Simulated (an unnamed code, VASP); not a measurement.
# MgC62 in two plane-wave programs

Aim: how closely do two programs agree when they are given the same cell, functional and k mesh? The cell is taken from a series of runs on this material, whose earlier steps may have relaxed, scaled, displaced or heated it; both programs get it as it stands.

Method: plane waves, with VASP 6.6.1 beside it; HSE06, in the unnamed code.

In doubt: a hybrid run on one k-point (step 3), which bears on gaps, levels and energies.

## 1. Starting point

The cell holds 63 atoms: 62 C and 1 Mg. Cell: a = 7.121 Å, b = 7.121 Å, c = 7.121 Å, α = 90.0°, β = 90.0°, γ = 90.0°. It derives from C (C (Fd-3m)). Nearest the centre at fractional (0.438, 0.438, 0.562): Mg63 at 0.00 Å, C37 at 2.08 Å, C41 at 2.08 Å, C59 at 2.08 Å, C12 at 2.08 Å, C22 at 2.09 Å, C26 at 2.09 Å, C43 at 2.64 Å.

## 2. VASP: single point, HSE06

With cell and atoms fixed, the geometry can't cause a difference; cores, projectors, grids and the points listed under the comparison can.

Lines of VASP's logs that name or quote its potential files are left out.

The run reads the wave functions of an earlier VASP run, which isn't shown here.

File INCAR:

```
SYSTEM = MgC62
PREC = Accurate
ENCUT = 520
EDIFF = 1E-06
NELM = 100
ISMEAR = -1
SIGMA = 0.01
LREAL = Auto
ALGO = Normal
LHFCALC = .TRUE.
AEXX = 0.25
GGA = PE
HFSCREEN = 0.208
LASPH = .TRUE.
NBANDS = 169
ISPIN = 2
MAGMOM = 0 0 0 0 0 0 0 0 0 0 0 0 0 0 0 0 0 0 0 0 0 0 0 0 0 0 0 0 0 0 0 0 0 0 0 0 0 0 0 0 0 0 0 0 0 0 0 0 0 0 0 0 0 0 0 0 0 0 0 0 0 0 0
PRECFOCK = Fast
LORBIT = 11
LWAVE = .FALSE.
LCHARG = .FALSE.
ISIF = 2
NUPDOWN = 0
```

File POSCAR:

```
MgC62
1.0
    7.1205178006      0.0000000000      0.0000000000
    0.0000000000      7.1205178006      0.0000000000
    0.0000000000      0.0000000000      7.1205178006
C Mg
62 1
Direct
    0.0002086704      0.0005256547      0.9996204478
    0.9982401453      0.2490410666      0.2478630935
    0.2487144785      0.9985609282      0.2478646906
    0.2515647810      0.2518812287      0.9987294559
    0.1259001759      0.1262219877      0.1230681731
    0.1240579296      0.3744527238      0.3736480156
    0.3741280793      0.1243752061      0.3736435419
    0.3751993412      0.3755236978      0.1242070841
    0.9979814389      0.9982949340      0.5000396134
    0.0010952586      0.2518814455      0.7482676079
    0.2515624786      0.0014050684      0.7482686836
    0.2375147122      0.2378330140      0.4862734876
    0.1272088748      0.1275248616      0.6221234961
    0.1272148349      0.3780299355      0.8726178471
    0.3777087956      0.1275124407      0.8726354683
    0.9979762183      0.5001074393      0.0018493428
    0.9979021376      0.7490947806      0.2510630747
    0.2484773529      0.5008640778      0.2492271130
    0.2487095048      0.7522857291      0.0016004650
    0.1226966886      0.6262729165      0.1234034864
    0.1227006492      0.8767583356      0.3738775030
    0.3610944038      0.6374778939      0.3626852948
    0.3748752787      0.8770056474      0.1231457590
    0.9990324549      0.4997835171      0.5003650354
    0.9982382997      0.7522833841      0.7511155218
    0.2375140938      0.5139011202      0.7623153198
    0.2484802844      0.7509279330      0.4992870153
    0.1240592046      0.6265111582      0.6257019537
    0.1258971111      0.8770822832      0.8739371233
    0.3741241727      0.6265119466      0.8757772415
    0.3751974298      0.8759511753      0.6246280987
    0.4997912316      0.9982877872      0.0018550740
    0.5005464301      0.2487991067      0.2492237615
    0.7487764585      0.9982227694      0.2510579432
    0.7519689565      0.2490275242      0.0015939308
    0.6259544195      0.1230158704      0.1233990358
    0.6371549086      0.3614257694      0.3626841616
    0.8764353973      0.1230257853      0.3738758140
    0.8766888711      0.3751983024      0.1231406445
    0.4994666411      0.9993489314      0.5003602356
    0.5135875381      0.2378217807      0.7623089145
    0.7519733044      0.9985468959      0.7511126191
    0.7506107154      0.2487983481      0.4992822155
    0.6261932675      0.1243713084      0.6256967492
    0.6261887550      0.3744440584      0.8757645056
    0.8767727101      0.1262180113      0.8739326272
    0.8756364344      0.3755195088      0.6246262503
    0.4994684090      0.4997864144      0.0007909105
    0.4969694250      0.7477885982      0.2523610366
    0.7474644794      0.4972900301      0.2523614768
    0.7487757233      0.7490880420      0.0019203691
    0.6231066351      0.6234343886      0.1262598605
    0.6231065175      0.8738975792      0.3767238708
    0.8735774822      0.6234287153      0.3767285401
    0.8744664331      0.8747830064      0.1253714711
    0.5005358935      0.7509267085      0.7513513141
    0.7506030237      0.5008510215      0.7513398964
    0.7474555844      0.7477730891      0.5028652940
    0.6371304659      0.6374552337      0.6387206982
    0.6259591000      0.8767483900      0.8771318064
    0.8764307058      0.6262739567      0.8771254371
    0.8766860492      0.8769997125      0.6249494433
    0.4372828508      0.4376297964      0.5624646567
```

File KPOINTS:

```
Automatic mesh
0
Gamma
1 1 1
0 0 0
```

Potentials, in the order of the species: C and Mg (PBE family, release 64).

Launch:

```
$ export OMP_NUM_THREADS=3
$ mpirun -np 1 vasp_gam
```

Numbers of over 12 decimals in the logs are rounded to 6 here.

Output:

```text
[banner, memory and clock lines left out]
running    1 mpi-ranks, on    1 nodes
[...]
Offloading initialized ...    1 GPUs detected
[...]
LDA part: xc-table for (Slater+PW92), standard interpolation
 found WAVECAR, reading the header
 POSCAR, INCAR and KPOINTS ok, starting setup
[...]
reading WAVECAR
 the WAVECAR file was read successfully
 initial charge from wavefunction
 entering main loop
       N       E                     dE             d eps       ncg     rms          rms(c)
DAV:   1    -0.642166709715E+03   -0.64217E+03   -0.82180E+00   712   0.763E+00    0.407E+00
DAV:   2    -0.642181241671E+03   -0.14532E-01   -0.11724E-01   792   0.819E-01    0.245E+00
DAV:   3    -0.642162101615E+03    0.19140E-01   -0.14535E-02   776   0.300E-01    0.134E+00
DAV:   4    -0.642156866851E+03    0.52348E-02   -0.48073E-03   760   0.175E-01    0.704E-01
[...]
DAV:   9    -0.642154971552E+03    0.83644E-05   -0.39852E-06   648   0.593E-03    0.328E-02
DAV:  10    -0.642154969611E+03    0.19415E-05   -0.13048E-06   439   0.361E-03    0.176E-02
DAV:  11    -0.642154969448E+03    0.16300E-06   -0.41756E-07   408   0.212E-03
   1 F= -.64215497E+03 E0= -.64215497E+03  d E =-.248436E-14  mag=    -0.0000
```

Hardware: 1 × NVIDIA H100 80GB HBM3 (shared with other runs) with 1 MPI rank × 3 threads of AMD EPYC 7R13 (Zen 3), shared host.

OUTCAR, selected parts (step 2):

```text
  FREE ENERGIE OF THE ION-ELECTRON SYSTEM (eV)
  ---------------------------------------------------
  free  energy   TOTEN  =      -642.1549694476 eV

  energy  without entropy=     -642.1549694476  energy(sigma->0) =     -642.15496945

 magnetization (x)
# of ion       s       p       d       tot
------------------------------------------
    1       -0.000  -0.000   0.000  -0.000
    2       -0.000  -0.000   0.000  -0.000
    3       -0.000  -0.000   0.000  -0.000
    4       -0.000  -0.000   0.000  -0.000
    5        0.000   0.000   0.000   0.000
    6        0.000  -0.000   0.000  -0.000
    7        0.000  -0.000   0.000  -0.000
    8        0.000   0.000   0.000   0.000
    9       -0.000  -0.000   0.000  -0.000
   10       -0.000  -0.000   0.000  -0.000
   11       -0.000  -0.000   0.000  -0.000
   12       -0.000  -0.000   0.000  -0.000
   13        0.000   0.000   0.000   0.000
[...]
--------------------------------------------------
tot          0.000  -0.000  -0.000   0.000

[... 1 further part left out ...]
```

The run ends at a pressure of 3.45 GPa, with forces up to 0.19 eV/Å.

(Part 1 of 2 ends here.)

[Lines on the potential files, build, host, timing and source positions are cut from VASP's logs without a mark.]

[Logs are printed without paths, hosts, clocks, repeated set-up lines and the standing remarks that a program may print on its own settings, such as how far it seeks lower states.]

[Hosts, paths, dates, database ids (printed as entryN), source tags and the programs' standing remarks are cut or masked in the printed files.]

[VASP runs that did not converge can be left out without a line of their own.]
